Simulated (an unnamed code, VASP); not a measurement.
## Co in VASP and in the unnamed code

```xyz
2
Lattice="2.4599 0.0000 0.0000 -1.2300 2.1304 0.0000 0.0000 0.0000 3.9617" Properties=species:S:1:pos:R:3 pbc="T T T"
Co    0.0000    1.4202    0.9904
Co    1.2300    0.7101    2.9713
```

Alike in both runs: functional PBE; k mesh 8 × 8 × 5; no spin polarisation.

The unnamed code relaxed the structure, and its values are those at the end. VASP's run is a single point on that final structure, the one shown.

```csv
,VASP,unnamed code
version,VASP 6.6.1,unnamed code
potentials or method,"VASP PAW PBE potentials, release 64 (Co)",PAW plane waves
plane-wave cutoff (eV),520,420
occupations,"fermi-dirac, width 0.1 eV",fermi-dirac
valence electrons in the cell,18,34
```

```csv
,VASP,unnamed code,unnamed code less VASP
gap on the k mesh at the Fermi level (eV),none,none,-
pressure (GPa),-0.8,0.0,+0.77
```

A gap of «none» marks a metal or a gap that the smearing closes. The two sets of potentials don't hold the same shells in valence. The unnamed code warned: «structure_snapped_to_symmetry».

Caveats: the k mesh is coarse (spacing up to 0.37 Å⁻¹), so the values aren't converged; the run has no spin polarisation. Spin polarisation is off, so any magnetic state and its effect on volume and gap are missing.

Run times:

|  | VASP | unnamed code |
| --- | --- | --- |
| wall time | not given | 5.7 s |
| run on | 1 core | 1 thread |
| processor | Intel Xeon 6975P-C (Granite Rapids) | Intel Xeon Platinum 8488C (Sapphire Rapids) |
| launch command | `mpirun -np 1 vasp_std > vasp.out` | `dft run input.yaml --threads 1 --pin off --max-ram 2560MiB --backend cpu --events-out ev --progress --plain --runs-dir out` |

Each run was timed once on a shared host, so it is rough. The unnamed code's time covers its whole relaxation, of 6 steps. The unnamed code was a development build. These times show the scale of the cost.
